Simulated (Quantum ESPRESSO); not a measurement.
# RuN (F-43m) in Quantum ESPRESSO: further runs

Runs on RuN. Level: LDA+U. Tasks: single point.

All numbers are computed with Quantum ESPRESSO 7.5; they aren't measurements. Logs are shortened: lines on timing, memory, paths and dates and some standing lists are left out, and cuts for length are marked.

### 1 The structure

The structure is cubic, space group F-43m (No. 216). Conventional cell: a = 4.895 Å, b = 4.895 Å, c = 4.895 Å, α = 90.00°, β = 90.00°, γ = 90.00°. Ru (site symmetry -43m) is surrounded by 4 N at 2.12 Å. N (site symmetry -43m) has 4 Ru at 2.12 Å as nearest neighbours.

The cell comes from a database or a generator and needn't be the stable form of this composition.

### 2 Single point, LDA+U

Contents of pw.in:

```
&CONTROL
  calculation = 'scf'
  prefix = 'pwscf'
  outdir = './tmp'
  pseudo_dir = './pseudo'
  tprnfor = .true.
  tstress = .true.
  disk_io = 'nowf'
/
&SYSTEM
  ibrav = 0
  nat = 2
  ntyp = 2
  ecutwfc = 45
  ecutrho = 360
  nbnd = 20
  occupations = 'smearing'
  smearing = 'gaussian'
  degauss = 0.00367493
/
&ELECTRONS
  conv_thr = 8d-08
  electron_maxstep = 120
  mixing_beta = 0.3
  mixing_ndim = 12
/
ATOMIC_SPECIES
Ru   101.0700 ru_lda_v1.2.uspp.F.UPF
N     14.0070 n_lda_v1.2.uspp.F.UPF
CELL_PARAMETERS angstrom
   0.0000000000    2.4474395000    2.4474395000
   2.4474395000    0.0000000000    2.4474395000
   2.4474395000    2.4474395000    0.0000000000
ATOMIC_POSITIONS crystal
Ru     0.0000000000    0.0000000000    0.0000000000
N      0.2500000000    0.2500000000    0.2500000000
K_POINTS automatic
7 7 7 0 0 0
HUBBARD {atomic}
U Ru-4d 8.0
```

Potentials or basis: GBRV 1.5 LDA.

On the command line:

```console
$ OMP_NUM_THREADS=1 pw.x -in pw.in > pw.out
```

pw.out:

```text
This program is part of the open-source Quantum ESPRESSO suite
     for quantum simulation of materials; please cite
         "P. Giannozzi et al., J. Phys.:Condens. Matter 21 395502 (2009);
         "P. Giannozzi et al., J. Phys.:Condens. Matter 29 465901 (2017);
         "P. Giannozzi et al., J. Chem. Phys. 152 154105 (2020);
     in publications or presentations arising from this work. More details at

     Message from routine setup:
     using ibrav=0 with symmetry is DISCOURAGED, use correct ibrav instead

     G-vector sticks info
     --------------------
     sticks:   dense  smooth     PW     G-vecs:    dense   smooth      PW
     Sum        1069     517    163                22995     7991    1459

     Using Slab Decomposition

     bravais-lattice index     =            0
     lattice parameter (alat)  =       6.5407  a.u.
     unit-cell volume          =     197.8620 (a.u.)^3
     number of atoms/cell      =            2
     number of atomic types    =            2
     number of electrons       =        21.00
     number of Kohn-Sham states=           20
     kinetic-energy cutoff     =      45.0000  Ry
     charge density cutoff     =     360.0000  Ry
     scf convergence threshold =      8.0E-08
     mixing beta               =       0.3000
     number of iterations used =           12  plain     mixing
     Exchange-correlation= SLA  PZ   NOGX NOGC
                           (   1   1   0   0   0   0   0)
     Hubbard projectors: atomic
     Hubbard parameters of DFT+U (Dudarev formulation) in eV:
     U(Ru-4d) =  8.0000

     Internal variables: lda_plus_u =T, lda_plus_u_kind = 0

     Internal variables: orbital_resolved =F, hub_pot_fix =F, apply_U = F

     celldm(1)=   6.540724  celldm(2)=   0.000000  celldm(3)=   0.000000
     celldm(4)=   0.000000  celldm(5)=   0.000000  celldm(6)=   0.000000

[... 8 lines left out ...]
               b(3) = (  0.707107  0.707107 -0.707107 )

     PseudoPot. # 1 for Ru read from file:
     ru_lda_v1.2.uspp.F.UPF
     Pseudo is Ultrasoft + core correction, Zval = 16.0
     Generated by new atomic code, or converted to UPF format
     Using radial grid of  967 points,  6 beta functions with:
                l(1) =   0
                l(2) =   0
                l(3) =   1
                l(4) =   1
                l(5) =   2
                l(6) =   2
     Q(r) pseudized with  8 coefficients,  rinner =    1.300   1.300   1.300
                                                       1.300   1.300

     PseudoPot. # 2 for N  read from file:
     n_lda_v1.2.uspp.F.UPF
     Pseudo is Ultrasoft + core correction, Zval =  5.0
     Generated by new atomic code, or converted to UPF format
     Using radial grid of  729 points,  4 beta functions with:
                l(1) =   0
                l(2) =   0
                l(3) =   1
                l(4) =   1
     Q(r) pseudized with  8 coefficients,  rinner =    0.900   0.900   0.900

     atomic species   valence    mass     pseudopotential
     Ru               16.00   101.07000     Ru( 1.00)
     N                 5.00    14.00700     N ( 1.00)

     24 Sym. Ops. (no inversion) found

   Cartesian axes

     site n.     atom                  positions (alat units)
         1        Ru     tau(   1) = (   0.0000000   0.0000000   0.0000000  )
         2        N      tau(   2) = (   0.3535534   0.3535534   0.3535534  )

     number of k points=    20  Gaussian smearing, width (Ry)=  0.0037
                       cart. coord. in units 2pi/alat
        k(    1) = (   0.0000000   0.0000000   0.0000000), wk =   0.0058309
        k(    2) = (   0.1010153   0.1010153  -0.1010153), wk =   0.0466472
        k(    3) = (   0.2020305   0.2020305  -0.2020305), wk =   0.0466472
        k(    4) = (   0.3030458   0.3030458  -0.3030458), wk =   0.0466472
        k(    5) = (   0.2020305  -0.0000000   0.0000000), wk =   0.0349854
        k(    6) = (   0.3030458   0.1010153  -0.1010153), wk =   0.1399417
[... 12 lines left out ...]
        k(   19) = (  -0.1010153  -0.5050763   0.7071068), wk =   0.1399417
        k(   20) = (  -0.0000000  -0.4040610   0.6060915), wk =   0.1399417

     Dense  grid:    22995 G-vectors     FFT dimensions: (  40,  40,  40)

     Smooth grid:     7991 G-vectors     FFT dimensions: (  27,  27,  27)

     Check: negative core charge=   -0.000001

     Initial potential from superposition of free atoms

     starting charge      20.0000, renormalised to      21.0000

     negative rho (up, down):  7.152E-02 0.000E+00

     STARTING HUBBARD OCCUPATIONS:

     =================== HUBBARD OCCUPATIONS ===================
     ------------------------ ATOM    1 ------------------------
     Tr[ns(  1)] =   6.00000
     eigenvalues:
       0.600  0.600  0.600  0.600  0.600
     eigenvectors (columns):
       1.000  0.000  0.000  0.000  0.000
       0.000  1.000  0.000  0.000  0.000
       0.000  0.000  1.000  0.000  0.000
       0.000  0.000  0.000  1.000  0.000
       0.000  0.000  0.000  0.000  1.000
     occupation matrix ns (before diag.):
       0.600  0.000  0.000  0.000  0.000
       0.000  0.600  0.000  0.000  0.000
       0.000  0.000  0.600  0.000  0.000
       0.000  0.000  0.000  0.600  0.000
       0.000  0.000  0.000  0.000  0.600

     Number of occupied Hubbard levels =    6.0000

     Atomic wfc used for Hubbard projectors are NOT orthogonalized

     Starting wfcs are   17 randomized atomic wfcs +    3 random wfcs

     Self-consistent Calculation

     iteration #  1     ecut=    45.00 Ry     beta= 0.30
     Davidson diagonalization with overlap
     ethr =  1.00E-02,  avg # of iterations =  5.5

     =================== HUBBARD OCCUPATIONS ===================
     ------------------------ ATOM    1 ------------------------
     Tr[ns(  1)] =   6.02914
     eigenvalues:
       0.512  0.512  0.512  0.740  0.740
     eigenvectors (columns):
      -0.000 -0.000 -0.000  0.695 -0.719
      -0.348  0.608 -0.714 -0.000 -0.000
      -0.427  0.575  0.698 -0.000 -0.000
       0.000  0.000  0.000 -0.719 -0.695
       0.835  0.547  0.059  0.000  0.000
     occupation matrix ns (before diag.):
       0.740 -0.000 -0.000  0.000  0.000
      -0.000  0.512 -0.000  0.000  0.000
      -0.000 -0.000  0.512  0.000  0.000
       0.000  0.000  0.000  0.740 -0.000
       0.000  0.000  0.000 -0.000  0.512

     Number of occupied Hubbard levels =    6.0291

     negative rho (up, down):  7.167E-02 0.000E+00

     total energy              =    -213.35490317 Ry
     estimated scf accuracy    <       2.12077826 Ry

     iteration #  2     ecut=    45.00 Ry     beta= 0.30
     Davidson diagonalization with overlap
     ethr =  1.00E-02,  avg # of iterations =  1.8

     negative rho (up, down):  7.109E-02 0.000E+00
[... 58 lines left out ...]
     iteration #  9     ecut=    45.00 Ry     beta= 0.30
     Davidson diagonalization with overlap
     ethr =  7.91E-10,  avg # of iterations =  3.2

     negative rho (up, down):  6.977E-02 0.000E+00

     End of self-consistent calculation

     =================== HUBBARD OCCUPATIONS ===================
     ------------------------ ATOM    1 ------------------------
     Tr[ns(  1)] =   7.53998
     eigenvalues:
       0.616  0.616  0.616  0.961  0.961
     eigenvectors (columns):
      -0.000 -0.000 -0.000  0.670 -0.742
      -0.330  0.619 -0.713 -0.000 -0.000
      -0.400  0.592  0.699 -0.000 -0.000
       0.000 -0.000  0.000 -0.742 -0.670
       0.855  0.516  0.052  0.000  0.000
     occupation matrix ns (before diag.):
       0.961 -0.000 -0.000  0.000  0.000
      -0.000  0.616 -0.000  0.000  0.000
      -0.000 -0.000  0.616  0.000  0.000
       0.000  0.000  0.000  0.961 -0.000
       0.000  0.000  0.000 -0.000  0.616

     Number of occupied Hubbard levels =    7.5400

          k = 0.0000 0.0000 0.0000 (   965 PWs)   bands (ev):

   -60.2545 -30.2958 -30.2958 -30.2958  -3.4599   5.7827   5.7827   5.7827
     7.5641   7.5641  12.8505  14.9421  14.9421  14.9421  25.0732  25.0732
    25.0732  28.8231  30.7590  30.7590

          k = 0.1010 0.1010-0.1010 (   989 PWs)   bands (ev):

   -60.2534 -30.3130 -30.2984 -30.2984  -3.3497   5.6925   5.8245   5.8245
     7.6035   7.6035  13.4120  14.5601  14.8020  14.8020  23.1768  25.3336
    25.3336  28.9329  30.2424  30.2424
[... 7 lines left out ...]
          k = 0.3030 0.3030-0.3030 (  1011 PWs)   bands (ev):

   -60.2504 -30.3813 -30.3088 -30.3088  -2.9905   5.5308   5.5308   6.3070
     8.6476   8.6476  11.0246  13.6515  13.6515  17.3060  19.5770  25.6933
    25.6933  27.6711  31.7761  31.7761

          k = 0.2020-0.0000 0.0000 (   994 PWs)   bands (ev):

   -60.2531 -30.3128 -30.3023 -30.3023  -3.3140   5.3280   6.0316   6.0316
     7.4551   7.7197  13.7563  14.5666  14.5666  14.6052  24.0339  24.7068
    24.7068  27.4072  31.8897  32.1032

          k = 0.3030 0.1010-0.1010 (  1000 PWs)   bands (ev):

   -60.2515 -30.3410 -30.3089 -30.3083  -3.1330   5.0244   6.1374   6.1845
     7.7051   8.0438  13.1052  14.0372  14.2089  15.5259  22.0177  24.8388
    25.0651  27.3377  31.1966  31.8325
[... 19 lines left out ...]
          k =-0.0000-0.2020 0.2020 (   995 PWs)   bands (ev):

   -60.2520 -30.3317 -30.3096 -30.3004  -3.2048   5.5406   5.7699   5.9758
     7.5983   7.9794  13.5811  13.6961  14.6971  15.2383  22.3483  23.7052
    26.5975  28.5992  29.5185  31.6874

          k = 0.4041-0.0000 0.0000 (  1018 PWs)   bands (ev):

   -60.2511 -30.3503 -30.3166 -30.3166  -3.0235   4.2816   6.7221   6.7221
     7.6916   8.0813  13.2361  13.4580  13.4580  16.0206  23.3259  24.6180
    24.7584  24.7584  32.0040  33.4042

          k = 0.5051 0.1010-0.1010 (  1010 PWs)   bands (ev):

   -60.2497 -30.3687 -30.3279 -30.3217  -2.8942   3.9960   6.7502   6.9944
     8.4527   8.5210  11.4988  12.8582  13.0789  17.7216  22.1301  23.4078
    25.0874  26.3456  31.6506  32.7732

          k =-0.1010-0.5051 0.5051 (  1011 PWs)   bands (ev):

   -60.2480 -30.3732 -30.3440 -30.3208  -2.8403   4.2535   6.3581   7.3015
     8.7096   8.8356  10.6345  12.4564  12.8972  19.5016  20.6997  22.5745
    25.3125  27.7290  32.1182  32.5856

          k = 0.0000-0.4041 0.4041 (  1011 PWs)   bands (ev):

   -60.2482 -30.3670 -30.3439 -30.3143  -2.8905   4.8516   5.9655   6.7075
     8.3308   9.0275  11.1716  12.3245  13.5862  18.8691  20.7606  22.1228
    25.7113  29.4036  31.7446  32.1133

          k = 0.6061-0.0000 0.0000 (  1006 PWs)   bands (ev):

   -60.2500 -30.3799 -30.3277 -30.3277  -2.8186   3.3879   7.5245   7.5245
     8.3849   8.8251  11.2060  12.2413  12.2413  18.4973  22.3370  23.4978
    25.3813  25.3813  30.8847  32.4822

          k =-0.0000-0.6061 0.6061 (  1013 PWs)   bands (ev):

   -60.2489 -30.3799 -30.3377 -30.3273  -2.7947   3.5088   7.1694   7.6997
     8.6666   9.1934  10.3481  12.1788  12.2450  19.4315  21.8000  22.6555
    25.3977  26.1774  31.2862  32.2091

          k = 0.4041 0.2020 0.0000 (  1007 PWs)   bands (ev):

   -60.2500 -30.3584 -30.3254 -30.3129  -2.9824   4.6956   6.0979   6.5999
     7.9440   8.6684  12.0437  13.0178  13.9334  17.0239  21.8373  22.9460
    25.6877  27.7162  31.4607  32.7931

          k =-0.2020-0.4041 0.6061 (  1013 PWs)   bands (ev):

   -60.2483 -30.3724 -30.3370 -30.3193  -2.8760   4.6367   5.9304   7.0775
     8.4128   9.1524  10.7386  12.5093  13.3615  18.9118  20.6092  22.9380
    24.9650  29.2471  31.1529  32.6165
[... 7 lines left out ...]
          k =-0.0000-0.4041 0.6061 (  1014 PWs)   bands (ev):

   -60.2473 -30.3676 -30.3508 -30.3284  -2.8106   4.2111   6.1994   7.6625
     8.6977   9.0844  10.3472  11.9768  12.9525  20.2708  21.2996  21.9311
    24.0253  29.2017  31.4651  32.5024

     the Fermi energy is    11.1745 ev

!    total energy              =    -213.98846826 Ry
     estimated scf accuracy    <       0.00000007 Ry
     smearing contrib. (-TS)   =      -0.00009673 Ry
     internal energy E=F+TS    =    -213.98837153 Ry

     The total energy is F=E-TS. E is the sum of the following terms:
     one-electron contribution =     -79.17542074 Ry
     hartree contribution      =      48.57981852 Ry
     xc contribution           =     -30.70210995 Ry
     ewald contribution        =    -153.15231895 Ry
     Hubbard energy            =       0.46165959 Ry

     convergence has been achieved in   9 iterations

     negative rho (up, down):  6.977E-02 0.000E+00

     Forces acting on atoms (cartesian axes, Ry/au):

     atom    1 type  1   force =    -0.00000000   -0.00000000    0.00000000
     atom    2 type  2   force =     0.00000000   -0.00000000   -0.00000000

     Total force =     0.000000     Total SCF correction =     0.000000

     Computing stress (Cartesian axis) and pressure

     negative rho (up, down):  6.977E-02 0.000E+00
          total   stress  (Ry/bohr**3)                   (kbar)     P=     -472.83
  -0.00321426   0.00000000   0.00000000         -472.83        0.00        0.00
   0.00000000  -0.00321426   0.00000000            0.00     -472.83        0.00
   0.00000000   0.00000000  -0.00321426            0.00        0.00     -472.83

=------------------------------------------------------------------------------=
   JOB DONE.
=------------------------------------------------------------------------------=
```

It took 4.2 s on 1 thread of AMD EPYC 9B45 (Zen 5), shared host; peak memory 0.13 GiB.

What came out:

* Free energy: -2911.4614 eV
* Pressure: -47.3 GPa
* Band gap on the k mesh: none (metal or under the smearing width)

Levels at points of the mesh, in eV from the Fermi level:
```csv
k point,band 6,band 7,band 8,band 9,band 10,band 11,band 12,band 13,band 14,band 15
"(0.00, 0.00, 0.00)",-5.39,-5.39,-5.39,-3.61,-3.61,1.68,3.77,3.77,3.77,13.90
```

Eigenvalues of the final occupation matrices:
```csv
site,spin,trace,eigenvalues
Ru 1 4d,each,3.77,0.62 0.62 0.62 0.96 0.96
```

Caveat: the k mesh is coarse; the pressure on the cell as given is tens of GPa; U without spin polarisation on a metal has little footing.

### 3 Single point, LDA+U

pw.in: that of step 2 with these lines changed.

```diff
@@ -6,4 +6,3 @@
   tprnfor = .true.
-  tstress = .true.
-  disk_io = 'nowf'
+  disk_io = 'low'
 /
@@ -19,2 +18,8 @@
   degauss = 0.00367493
+  nosym = .true.
+  starting_ns_eigenvalue(1,1,1) = 0
+  starting_ns_eigenvalue(2,1,1) = 0
+  starting_ns_eigenvalue(3,1,1) = 0.5
+  starting_ns_eigenvalue(4,1,1) = 1
+  starting_ns_eigenvalue(5,1,1) = 1
 /
@@ -23,4 +28,6 @@
   electron_maxstep = 120
-  mixing_beta = 0.3
+  mixing_beta = 0.1
   mixing_ndim = 12
+  mixing_mode = 'local-TF'
+  mixing_fixed_ns = 12
 /
```

Contents of pp_density.in:

```
&INPUTPP
  prefix = 'pwscf'
  outdir = './tmp'
  filplot = 'density.dat'
  plot_num = 0
/
&PLOT
  nfile = 1
  filepp(1) = 'density.dat'
  iflag = 3
  output_format = 6
  fileout = 'density.cube'
/
```

Contents of pp_potential.in:

```
&INPUTPP
  prefix = 'pwscf'
  outdir = './tmp'
  filplot = 'potential.dat'
  plot_num = 11
/
&PLOT
  nfile = 1
  filepp(1) = 'potential.dat'
  iflag = 3
  output_format = 6
  fileout = 'potential.cube'
/
```

Potentials or basis: GBRV 1.5 LDA.

On the command line:

```console
$ OMP_NUM_THREADS=1 pw.x -in pw.in > pw.out
$ OMP_NUM_THREADS=1 pp.x -in pp_density.in > pp_density.out
$ OMP_NUM_THREADS=1 pp.x -in pp_potential.in > pp_potential.out
```

It took 2.3 min on 1 thread of AMD EPYC 9B45 (Zen 5), shared host; peak memory 0.19 GiB.

It converged, with:

| Quantity | Value |
| --- | --- |
| Free energy | -2911.4614 eV |
| Band gap on the k mesh | none (metal or under the smearing width) |

Levels at points of the mesh, in eV from the Fermi level:
```tsv
k point	band 7	band 8	band 9	band 10	band 11	band 12	band 13	band 14	band 15	band 16
(0.00, 0.00, 0.00)	-5.39	-5.39	-3.61	-3.61	1.68	3.77	3.77	3.77	13.90	13.90
```

Eigenvalues of the final occupation matrices:
| site | spin | trace | eigenvalues |
| --- | --- | --- | --- |
| Ru 1 4d | each | 3.77 | 0.62 0.62 0.62 0.96 0.96 |

Caveat: the k mesh is coarse; U without spin polarisation on a metal has little footing.
